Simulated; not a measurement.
# Polarity and tunnelling in Mg/BP/ZrB2, part 4 of 7

Wanted: the change of resistance of Mg/BP/ZrB2 with the barrier's polarity. The lower electrode is Mg hcp(0001), the upper one ZrB2 AlB2(0001); the barrier is BP zinc blende(111) (whole bilayers). In the first transport cell, after relaxation, the nearest pair of electrode and barrier is Mg–P at 2.58 Å, along the normal, at the lower face and B–P at 2.94 Å, along the normal, too long for a bond, at the upper one. A gap without bonds adds to the barrier. All share a net of side 3.204 Å, which strains the lower electrode by +0.4 %, the upper one by +0.8 % and the barrier by -0.4 %, against typed lattice constants near PBE's. The first steps treat the bulk electrodes alone.

PBE DFT, plane waves, PAW files (the session's first sound run).

So far, transmission at the Fermi level (a spin, zone mean): step 5 (transmission over a wide range of energy, polarity P face …) 0.0358.

**6. Conductance, polarity P face on the lower electrode, gap between the electrodes 13.43 Å**

Level of this step: PBE DFT, plane waves, PAW files; ballistic transmission by layer matching between semi-infinite leads.

The conductance needs T(E) within ten thermal energies of the Fermi level, on steps under 1.5 kT, and a finer mesh (30×30), since the current can rest on few wavevectors.

input.yaml

```yaml
crystal:
  lattice:
    - [3.204, 0.0, 0.0]
    - [-1.602, 2.7747453937, 0.0]
    - [0.0, 0.0, 70.6810276478]
  atoms:
    - { symbol: Mg, position: [0.0, 0.0, 0.0990364774] }
    - { symbol: Mg, position: [0.33333333, 0.66666667, 0.1355418949] }
    - { symbol: Mg, position: [0.0, 0.0, 0.1720473124] }
    - { symbol: Mg, position: [0.33333333, 0.66666667, 0.2085527299] }
    - { symbol: Mg, position: [0.0, 0.0, 0.2450581474] }
    - { symbol: Mg, position: [0.33333333, 0.66666667, 0.2815635649] }
    - { symbol: Mg, position: [0.0, 0.0, 0.3180689824] }
    - { symbol: Mg, position: [0.33333333, 0.66666667, 0.3545743999] }
    - { symbol: Mg, position: [0.0, 0.0, 0.3910798173] }
    - { symbol: Mg, position: [0.33333333, 0.66666667, 0.4275852348] }
    - { symbol: Mg, position: [0.0, 0.0, 0.4627985943] }
    - { symbol: P, position: [0.0, 0.0, 0.4992966791] }
    - { symbol: B, position: [0.33333333, 0.66666667, 0.5085957675] }
    - { symbol: P, position: [0.33333333, 0.66666667, 0.5364914337] }
    - { symbol: B, position: [0.66666667, 0.33333333, 0.5457842669] }
    - { symbol: P, position: [0.66666667, 0.33333333, 0.5736974239] }
    - { symbol: B, position: [0.0, 0.0, 0.5828334044] }
    - { symbol: P, position: [0.0, 0.0, 0.611432918] }
    - { symbol: B, position: [0.33333333, 0.66666667, 0.6183593545] }
    - { symbol: B, position: [0.66666667, 0.33333333, 0.6526057623] }
    - { symbol: B, position: [0.0, 0.0, 0.6529627742] }
    - { symbol: Zr, position: [0.33333333, 0.66666667, 0.676641258] }
    - { symbol: B, position: [0.66666667, 0.33333333, 0.7015659541] }
    - { symbol: B, position: [0.0, 0.0, 0.7015659541] }
    - { symbol: Zr, position: [0.33333333, 0.66666667, 0.7264906501] }
    - { symbol: B, position: [0.66666667, 0.33333333, 0.7514153462] }
    - { symbol: B, position: [0.0, 0.0, 0.7514153462] }
    - { symbol: Zr, position: [0.33333333, 0.66666667, 0.7763400423] }
    - { symbol: B, position: [0.66666667, 0.33333333, 0.8012647383] }
    - { symbol: B, position: [0.0, 0.0, 0.8012647383] }
    - { symbol: Zr, position: [0.33333333, 0.66666667, 0.8261894344] }
    - { symbol: B, position: [0.66666667, 0.33333333, 0.8511141304] }
    - { symbol: B, position: [0.0, 0.0, 0.8511141304] }
    - { symbol: Zr, position: [0.33333333, 0.66666667, 0.8760388265] }
    - { symbol: B, position: [0.66666667, 0.33333333, 0.9009635226] }
    - { symbol: B, position: [0.0, 0.0, 0.9009635226] }
kpoints:
  mp_grid: { grid: [12, 12, 1] }
scf:
  occupations: { method: fermi_dirac, width: 0.1 }
  max_iter: 150
hamiltonian:
  xc: pbe
output:
  transmission:
    kmesh: [30, 30]
    e_range: [-0.26, 0.27]
    de: 0.0375
    leads: [[4, 6], [27, 30]]
```

Launch:

```bash
$ dft run input.yaml --threads 4 --pin off --max-ram 10240MiB --backend cpu --events-out ev --progress --plain --runs-dir out
```

Numbers of over 12 decimals in the logs are rounded to 6 here.

Output:

```text
[...]
Crystal: 36 atoms, lattice volume = 628.374 Å³
Basis set: ecut = 420 eV, 12453 PW (Γ)
Bands: 155, of which v1, the nominal top of the filled ones, is band 119 counted from 1 (118 counted from 0)
Symmetry: 6 space group operations
[...]
k-points: 19 of 144 (time reversal used)
[...]
SCF iter   1: F=—  HF=-47613.197202 eV  |F-HF|=—  |Δ(HF+E_count)|=         —  Δρ=9.52e-3  dr2=3.14e2  ethr=1.77e-3  ⟨swp⟩=15.5  Hψ=22081  notcnv=0  defer=115
[...]
SCF iter  14: F=-47611.919971 eV  HF=-47611.919971 eV  |F-HF|=1.61e-8  |Δ(HF+E_count)|=  3.13e-10  Δρ=7.69e-7  dr2=1.82e-8  ethr=4.20e-11  ⟨swp⟩=20.1  Hψ=13708  notcnv=0
SCF 1 converged in 14 iterations: F = -47611.919971 eV  dr2 = 1.82e-8
[...]
transmission: 561 of 5551 steps passed
transmission: 1111 of 5551 steps passed
[...]
transmission: 5551 of 5551 steps passed
SCF converged after 14 iterations
Free energy (F): -47611.919971 eV
[...]
Internal energy: -47611.575581 eV  (E = F + TS)
E sigma→0 (E₀):  -47611.747776 eV
Entropy (-TS):   -0.344390 eV (-9.566 meV/atom)
Fermi energy:    6.794454 eV
[...]
--- Band table (eV; the first three rows and the last of 19) ---
  k-point 0: bands = [... 115 lower, 6.5967, 6.8320, 6.8320, 7.2015, 7.3239, 7.3239, 7.3888, 7.7652, ... 32 higher]
  k-point 1: bands = [... 115 lower, 6.3777, 6.4867, 6.5843, 7.0330, 7.3439, 7.5111, 7.6508, 7.8647, ... 32 higher]
  k-point 2: bands = [... 115 lower, 6.0978, 6.1004, 6.3015, 6.7886, 6.9872, 7.1878, 7.6536, 8.0194, ... 32 higher]
  k-point 18: bands = [... 115 lower, 6.6080, 6.6615, 6.7130, 6.7610, 6.7790, 6.7926, 6.9109, 7.0867, ... 32 higher]
--- Transmission ---
  basis      : 85 plane waves across, 61 finite elements along
  points     : 91, standing for a mesh of 30 x 30
  filling    : by the input's occupations and mesh, since the crystals that have channels conduct as metals do. If one of these is a semiconductor, that mesh has misplaced its level
[...]
filled         : 41.8 meV under the level at which it is neutral
    channels       : 8.744444e-1 a spin
    conductance    : 7.6412e14 S/m² at 300 K; may be off by some 0.0 % by where its bands' edges are placed, 7.7 % from the k-mesh, 1.6 % from the distance to neutral
    slowest decay  : 0.0076 /Å at (0.3000, 0.0000)
[...]
filled         : 195.1 meV under the level at which it is neutral
    channels       : 2.544444e-1 a spin
[...]
slowest decay  : 0.0091 /Å at (0.2000, 0.1667)
  junction   : crystal 0 to crystal 1, 19.31 to 53.29 Å
    transmission   : 3.277334e-2 a spin
    conductance    : 2.7919e13 S/m² at 300 K (2.4913e13 on every other point, 2.8049e13 on every other energy)
    error estimate : 0.5 % from the energy spacing and 0.0 % from band edges of the leads and from resonances (wavevectors taken as independent; lower de), 16.0 % from the k-mesh, 24.2 % from the steps of its leads' Hamiltonians or their offsets (lay more layers), 27.3 % from the distance to neutral
    resistance     : 3.2881e-2 Ω µm² beyond half of each lead's own
```

Wall time 4.8 min (4 threads of Arm Neoverse V1, shared host); peak memory 2.9 GiB; 16 min of CPU time.

Numbers from this step:

| Quantity | Value |
| --- | --- |
| transmission at the Fermi level (a spin, zone mean) | 0.03277 |
| channels of the lower lead | 0.8744 |
| channels of the upper lead | 0.2544 |
| ballistic conductance of the lower lead | 7.64e14 S/m² |
| ballistic conductance of the upper lead | 2.19e14 S/m² |
| junction conductance | 2.79e13 S/m² |
| error estimates by source, in the log's order | 0.5, 0, 16, 24.2, 27.3 % |
| resistance-area product beyond the leads | 0.03288 Ω um² |

One spin. The transmission, zone mean by energy, zero at the Fermi level:

```
energy (eV)  transmission, zone mean
     -0.260                   0.0415
     -0.223                   0.0378
     -0.185                   0.0372
     -0.147                   0.0368
     -0.110                   0.0357
     -0.072                   0.0339
     -0.035                   0.0332
      0.003                   0.0328
      0.040                   0.0311
      0.077                   0.0270
      0.115                   0.0232
      0.152                   0.0233
      0.190                   0.0231
      0.228                   0.0238
      0.265                   0.0213
```

One spin. The open channels, zone mean by energy, zero at the Fermi level:

```
energy (eV)  lower lead  upper lead
     -0.260       0.841       0.248
     -0.223       0.881       0.208
     -0.185       0.888       0.208
     -0.147       0.841       0.201
     -0.110       0.828       0.194
     -0.072       0.868       0.194
     -0.035       0.854       0.201
      0.003       0.874       0.254
      0.040       0.908       0.314
      0.077       0.874       0.288
      0.115       0.901       0.288
      0.152        1.00       0.301
      0.190       0.988       0.321
      0.228        1.04       0.361
      0.265       0.957       0.401
```

Transmission over k1 and k2. At 0.0025 eV from the Fermi level.

Ten even steps from '_' (0.000) to '@' (0.540), each cell a mean:
```
____________________________________________________________
____________________________________________________________
____________________________________________________________
____________________________________________________________
______________________..____________________________________
____________________________________________________________
________________________==::________________________________
______________..________****==________..____________________
__________________--==**##%%%%****++==______________________
____________________::**%%@@@@@@%%##++______________________
______________________..##%%@@@@@@%%**______________________
________________________**##%%@@@@@@%%**..__________________
________________________==**####%%%%##**++::________________
______________________..__......**##**....____..____________
__________________________________--++______________________
____________________________________..______________________
______________________________________..____________________
____________________________________________________________
____________________________________________________________
____________________________________________________________
____________________________________________________________
____________________________________________________________
```
Columns: k1 (b1) from -0.5 to 0.467; rows upwards: k2 (b2) from -0.5 to 0.467.

G = 2.8e13 S/m² (1/G = 0.0358 Ω µm²). The largest error estimate is 27 %, from the leads' distance from neutrality. In the worse lead the potential repeats within 127 meV, which the program flags as too much for a lead, so G carries that doubt. By hand, Landauer's formula with T at one energy: G = (e²/h) ΣT / A = 3.874e-5 S × 0.0655 / 8.890 Å² = 2.9e13 S/m², with T summed over both spins. The printed value averages T over the Fermi window and is 0.98 times this.

[end of part 4 of 7]

[Logs are printed without paths, hosts, clocks, repeated set-up lines and the standing remarks that a program may print on its own settings, such as how far it seeks lower states.]

[Hosts, paths, dates, database ids (printed as entryN), source tags and the programs' standing remarks are cut or masked in the printed files.]
